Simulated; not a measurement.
Computed with DFT PBE, scalar-relativistic, plane waves, PAW. All cells share a 420 eV cutoff and Γ-centred k meshes spaced at most about 0.3 Å⁻¹ (2π included). No spin polarisation.

Temperature and zero-point effects are left out.

Compare these two cells of Al5BP6, each relaxed at this level.

1.

```yaml
crystal:
  lattice:
    - [3.76207, 0.00000, 0.00000]
    - [0.00000, 11.39586, 0.00000]
    - [0.00000, 0.00000, 5.37800]
  atoms:
    - { symbol: Al, position: [0.00000, 0.34869, 0.99512] }
    - { symbol: Al, position: [0.50000, 0.17707, 0.50288] }
    - { symbol: Al, position: [0.00000, 0.00000, 0.00593] }
    - { symbol: Al, position: [0.50000, 0.82293, 0.50288] }
    - { symbol: Al, position: [0.00000, 0.65131, 0.99512] }
    - { symbol: B, position: [0.50000, 0.50000, 0.48296] }
    - { symbol: P, position: [0.50000, 0.35673, 0.26575] }
    - { symbol: P, position: [0.00000, 0.17247, 0.76472] }
    - { symbol: P, position: [0.50000, 0.00000, 0.26556] }
    - { symbol: P, position: [0.00000, 0.82753, 0.76472] }
    - { symbol: P, position: [0.50000, 0.64327, 0.26575] }
    - { symbol: P, position: [0.00000, 0.50000, 0.68861] }
```

2.

```yaml
crystal:
  lattice:
    - [6.53585, 0.00000, 0.00000]
    - [-3.26793, 5.66022, 0.00000]
    - [0.00000, 0.00000, 6.20227]
  atoms:
    - { symbol: Al, position: [0.68090, 0.00000, 0.00033] }
    - { symbol: Al, position: [0.31910, 0.31910, 0.00033] }
    - { symbol: Al, position: [0.00000, 0.68090, 0.00033] }
    - { symbol: Al, position: [0.66667, 0.33333, 0.50048] }
    - { symbol: Al, position: [0.33333, 0.66667, 0.50048] }
    - { symbol: B, position: [0.00000, 0.00000, 0.49825] }
    - { symbol: P, position: [0.70836, 0.00000, 0.38588] }
    - { symbol: P, position: [0.29164, 0.29164, 0.38588] }
    - { symbol: P, position: [0.00000, 0.70836, 0.38588] }
    - { symbol: P, position: [0.00000, 0.00000, 0.82514] }
    - { symbol: P, position: [0.66667, 0.33333, 0.88350] }
    - { symbol: P, position: [0.33333, 0.66667, 0.88350] }
```

Question: Which is lower in energy, and by how much?

Answer: Cell 2 is lower, by 22 meV/atom. Cell 1 has Al and B ordered on zinc blende sites, space group Pmm2 (No. 25), 19.2 Å³/atom and a gap of 1.13 eV on its mesh; cell 2 has Al and B ordered on wurtzite sites, space group P31m (No. 157), 19.1 Å³/atom and a gap of 1.40 eV. In cell 1, Al on a site of symmetry m has 4 P at 2.36–2.39 Å; B is surrounded by 2 P at 2.01 Å and 2 P at 2.18 Å; P on a site of symmetry m is surrounded by 1 B at 2.01 Å and 3 Al at 2.38–2.41 Å; 5 more sites not described. In cell 2, Al on a site of symmetry m has 4 P at 2.34–2.40 Å; B is surrounded by 4 P at 2.03 Å; around P on a site of symmetry m lie 1 B at 2.03 Å and 3 Al at 2.40–2.43 Å; 3 more sites not described. Both come from invented guesses. Shaken at random and relaxed again, cell 2 came back.

Kohn–Sham gaps at this level usually fall short of measured ones. Cells without such a test can be saddle points.
